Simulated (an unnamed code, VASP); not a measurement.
**Two plane-wave programs on Ge**

The input INCAR:

```
ALGO = Normal
EDIFF = 1E-7
EDIFFG = -0.04
ENCUT = 600
GGA = PS
IBRION = 2
ISIF = 3
ISMEAR = 0
LASPH = T
LCHARG = F
LREAL = F
LWAVE = F
NELM = 100
NSW = 90
PREC = Accurate
SIGMA = 0.1
```

Contents of KPOINTS:

```
k-points
0
Gamma
  6 6 4
```

File POSCAR:

```
Ge
1.0
    4.1437142536      0.0000000000      0.0000000000
   -2.0718571268      3.5885618097      0.0000000000
    0.0000000000      0.0000000000      4.7011825310
Ge
3
Direct
    0.2254000000      0.0000000000      0.3333333333
    0.0000000000      0.2254000000      0.6666666667
    0.7746000000      0.7746000000      0.0000000000
```

Input for the unnamed code:

```yaml
crystal:
  lattice:
    - [4.1437142536, 0.0, 0.0]
    - [-2.0718571268, 3.5885618097, 0.0]
    - [0.0, 0.0, 4.701182531]
  atoms:
    - { symbol: Ge, position: [0.2254, 0.0, 0.3333333333] }
    - { symbol: Ge, position: [0.0, 0.2254, 0.6666666667] }
    - { symbol: Ge, position: [0.7746, 0.7746, 0.0] }
basis:
  ecutwfc: 420
kpoints:
  mp_grid: { grid: [6, 6, 4] }
hamiltonian:
  xc: pbesol
scf:
  occupations: { method: gaussian, width: 0.1 }
  lower_state_search: "off"
output:
  forces: true
  stress: true
  eigenvalues: true
relax:
  adjacent_minimum: "off"
  f_tol: 0.04
  max_steps: 70
  cell: { stress_tol: 0.4 }
```

Alike in both runs: task relaxation of cell and atoms; functional PBEsol; k mesh 6 × 6 × 4; occupations gaussian, width 0.1 eV; no spin polarisation.

|  | VASP | unnamed code |
| --- | --- | --- |
| version | VASP 6.6.1 | unnamed code |
| potentials or method | VASP PAW PBE potentials, release 64 (Ge_d) | scalar-relativistic, plane waves, PAW |
| plane-wave cutoff (eV) | 600 | 420 |
| valence electrons in the cell | 42 | 42 |

VASP gave:

| Property | Result |
| --- | --- |
| gap on the k mesh at the Fermi level, each at its own relaxed structure (eV) | none |
| relaxed volume (Å³/atom) | 18.86 |
| relaxed cell length with the largest relative difference (Å) | 4.636 |
| energy change over the relaxation (meV/atom) | -627 |

Task: What did the unnamed code give for the same quantities?

Result: gap on the k mesh at the Fermi level, each at its own relaxed structure (eV): none; relaxed volume (Å³/atom): 18.81; relaxed cell length with the largest relative difference (Å): 4.624; energy change over the relaxation (meV/atom): -628.

A gap of «none» marks a metal or a gap that the smearing closes.

Caveats: the volume moved by over 15 %; the PAW data sets were made with another functional, which shifts forces and pressure a little (VASP).
